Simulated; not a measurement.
Computed with DFT PBE, scalar-relativistic, plane waves, PAW. Settings: cutoff 420 eV, Γ-centred meshes spaced at most about 0.3 Å⁻¹ (2π included), Gaussian smearing. No spin polarisation.

All energies are static (0 K, no zero-point motion).

Compare these two cells of BeZnF4, each relaxed at this level.

1. Space group F-43m (No. 216), cubic, a = 8.028 Å. Around Be lie 4 F at 1.56 Å; Zn is surrounded by 4 F at 1.91 Å; F has 1 Be at 1.56 Å and 1 Zn at 1.91 Å.

2. Space group Pm-3m (No. 221), cubic, a = 7.130 Å. Be has 4 F at 1.63 Å; Zn has 4 F at 1.93 Å; around F lie 1 Be at 1.63 Å and 1 Zn at 1.93 Å.

**Question.** Which form is favoured at zero pressure, and by what margin per atom?

**Answer.** Cell 1 is lower, by 0.33 eV/atom. Cell 1 has space group F-43m (No. 216), 21.6 Å³/atom and a gap of 5.89 eV on its mesh; cell 2 has space group Pm-3m (No. 221), 20.1 Å³/atom and a gap of 4.02 eV. The lower one is the more open, so pressure narrows the difference. Both come from invented guesses. Checks on cell 1: imaginary modes on a 2×2×2 q mesh (to 62i cm⁻¹).

Kohn–Sham gaps at this level usually fall short of measured ones. Cells relaxed within their symmetry can be saddle points.
